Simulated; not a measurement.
This AlAs structure is the end of a relaxation. The cell was found from a structure generator's guess, not taken from experiment.

All numbers below come from DFT PBE, scalar-relativistic, plane waves, PAW. Cutoff 420 eV, Γ-centred mesh, Gaussian smearing, no spin polarisation.

```
Al As
1.0
     4.04568    0.00000    0.00000
    -2.02284    3.50366    0.00000
     0.00000    0.00000   13.25619
Al As
4 4
Direct
  0.00000 0.00000 0.09365
  0.00000 0.00000 0.59365
  0.33333 0.66667 0.34373
  0.66667 0.33333 0.84373
  0.00000 0.00000 0.40663
  0.00000 0.00000 0.90663
  0.33333 0.66667 0.15599
  0.66667 0.33333 0.65599
```

Energies over the elements count from the elements' standard structures at the same level, with no fitted energy shifts.

Question: Find its symmetry and describe it.

Answer: P6_3mc (No. 186). Conventional cell: a = 4.046 Å, c = 13.256 Å. Al on its first site is surrounded by 4 As at 2.48 Å; Al on its second site has 4 As at 2.48–2.49 Å; As on its first site is surrounded by 4 Al at 2.48 Å; As on its second site has 4 Al at 2.48–2.49 Å.

Question: What is its formation energy per atom?

Answer: −0.486 eV/atom. A negative formation energy is needed for stability but isn't enough: competing phases decide.

Question: Is it a metal?

Answer: No, the gap on the 12×12×2 mesh is 1.66 eV.

The last run used a 12×12×2 mesh (in the run's order of axes) for its 8-atom cell and Gaussian smearing of 0.02 eV. Kohn–Sham gaps at this level usually fall short of measured ones. The reference form of As is held partly by dispersion forces, which this level lacks. A structure relaxed within its symmetry needn't be a true minimum.

Wall times with 8 atoms in the input, where recorded: PBE single point, 2.2 s; PBE cell relaxation, 16 s. They ran on 4 threads of Arm Neoverse V1. Launch command: `dft run input.yaml --threads 4 --pin off --max-ram 8192MiB --backend cpu --events-out ev --progress --plain --runs-dir out`. Each time covers all that its run computed. The hosts were shared with other jobs. The program was a development build.
